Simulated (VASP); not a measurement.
Write the native input for VASP 6.6.1 that does the following.

```yaml
Task: single point
Functional: PBEsol
Potentials_or_basis: VASP PAW PBE potentials, release 64 (Fe)
Cutoff: 520 eV
k_mesh: 15 × 15 × 12
Occupations: gaussian, width 0.1 eV
Spin: no spin polarisation
Dipole_correction: no
Further_INCAR_settings: ALGO = Fast; EDIFF = 1e-07; NBANDS = 24
```

The structure of Fe lies in POSCAR:

```
Fe
1.0
    3.6784992559      0.0000000000      0.0000000000
   -1.8392496279      3.1856738034      0.0000000000
    0.0000000000      0.0000000000      4.1721915939
Fe
4
Direct
    0.0000000000      0.0000000000      0.2500000000
    0.0000000000      0.0000000000      0.7500000000
    0.3333333333      0.6666666667      0.7500000000
    0.6666666667      0.3333333333      0.2500000000
```

The cell was built by a generator and needn't be a form met in nature.

The input as run:

INCAR

```
SYSTEM = Fe
ALGO     = Fast           ! electronic algorithm
EDIFF    = 1E-7           ! SCF threshold, eV
ENCUT    = 520            ! plane-wave cutoff, eV
GGA      = PS             ! functional
ISIF     = 2              ! what is computed and relaxed
ISMEAR   = 0              ! smearing method
LASPH    = .TRUE.         ! aspherical terms in the spheres
LCHARG   = .FALSE.        ! write CHGCAR
LREAL    = .FALSE.        ! projectors in reciprocal space
LWAVE    = .FALSE.        ! write WAVECAR
NBANDS   = 24             ! bands
NELM     = 100            ! most SCF steps
PREC     = Accurate       ! precision mode
SIGMA    = 0.1            ! smearing width, eV
```

KPOINTS

```
k-points
0
G
  15 15 12
  0 0 0
```

Potentials or basis: VASP PAW PBE potentials, release 64 (Fe).

Run with:

```bash
$ cat potpaw_PBE.64/Fe/POTCAR > POTCAR
$ mpirun -np 1 vasp_std > vasp.out
```

Results of the run:

```
Pressure               : -1.3 GPa
Band gap on the k mesh : none (metal or under the smearing width)
```

Caveat: the PAW data sets were made with another functional, which shifts forces and pressure a little; the run has no spin polarisation.

It took 110 s on 1 thread of Intel(R) Xeon(R) 6975P-C (Granite Rapids) (shared host), peak memory 0.28 GiB.
